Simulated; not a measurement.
A series in volume ratio on BaTe

All results are calculated. Plane-wave density functional theory, PAW datasets, Gaussian smearing 0.05 eV: equation of state, the given cell scaled in volume with shape and atoms relaxed at each volume.

The cell before it is scaled or strained (space group Pm-3m, No. 221):
```
cell vectors (Å)
   5.8841     0.0000     0.0000
   0.0000     5.8841     0.0000
   0.0000     0.0000     4.1615
atoms (fractions of the cell vectors)
Ba  0.50000  0.00000  0.50000
Ba  0.00000  0.50000  0.50000
Te  0.00000  0.00000  0.00000
Te  0.50000  0.50000  0.00000
```

Settings of every row: paw set soft_2; functional PBEsol; spin treatment none; moment partition spheres; spin axis none; wave cutoff 420 eV; k mesh 6x6x8; symmetry use detected.

Atom hubbard u: 0 on all atoms.

Limits: no spin-orbit coupling, which can matter with elements this heavy; the cell comes from a prototype or a list of computed structures and needn't be the stable phase.

| row | volume ratio | V (Å³/atom) | pressure (GPa) | energy above given cell (meV per atom) |
| --- | --- | --- | --- | --- |
| 1 | 0.96 | 34.579 | 1.611 | 6.98 |
| 2 | 0.98 | 35.3 | 0.762 | 1.68 |
| 3 | 1 | 36.02 | -0.001 | 0 |
| 4 | 1.02 | 36.74 | ? | ? |
| 5 | 1.04 | 37.461 | -1.303 | 6.07 |

Question: what pressure and energy above given cell should row 4 give?

Worked fit of pressure. Take u = (V_r/V)^(2/3) − 1 with V_r = 35.66 Å³ an atom, which is twice the finite (Eulerian) strain; such expansions in the strain, on which the Birch-Murnaghan equation of state is built, carry the rest volume and the bulk modulus. The shown rows have u = 0.02073, 0.00679, -0.00667, -0.03231. Least squares give pressure = 0.3702 + 56.698 × u + 152.03 × u² GPa; a straight line predicts inner rows, each left out in turn, worse (root mean square 0.067 against 0.00046 GPa). All shown rows lie on it to the printed digit. The pressure vanishes at u = -0.0066, or V = 36.02 Å³ an atom, and there the bulk modulus with shape and atoms relaxed is B = −V dP/dV = (2/3)(1 + u) dP/du = 36.2 GPa. The withheld row has u = -0.01969, so the fit gives 0.3702 + 56.698 × (-0.01969) + 152.03 × (-0.01969)² = -0.687 GPa.

The calculation gave -0.687 GPa. The fit meets it to the printed digit.

Worked fit of energy above given cell. Take u = (V_r/V)^(2/3) − 1 with V_r = 35.66 Å³ an atom, which is twice the finite (Eulerian) strain; such expansions in the strain, on which the Birch-Murnaghan equation of state is built, carry the rest volume and the bulk modulus. The shown rows have u = 0.02073, 0.00679, -0.00667, -0.03231. Least squares give energy above given cell = 0.413 + 124.47 × u + 9271.9 × u² meV per atom; a straight line predicts inner rows, each left out in turn, worse (root mean square 4.1 against 0.012 meV per atom). The rows lie off it by 0.00, -0.01, 0.00, 0.00. Its lowest point lies at u = -0.0067, or V = 36.02 Å³ an atom, and the curvature there gives the bulk modulus with shape and atoms relaxed, B = (4/9)(1 + u)² E″(u)/V = 36.2 GPa. The withheld row has u = -0.01969, so the fit gives 0.413 + 124.47 × (-0.01969) + 9271.9 × (-0.01969)² = 1.56 meV per atom.

The calculation gave 1.57 meV per atom. The fit lies 0.01 meV per atom (0.14 % of the column's range) below it, one unit of the last digit.

Wall time of the runs with 4 atoms in the input, where recorded: PBEsol fixed-volume relaxation (4 runs), 9.1 to 10 s each; PBEsol single point, 20 s. They ran on 4 threads (processor not recorded). The times give a sense of scale, and aren't a controlled comparison. The program was a development build.
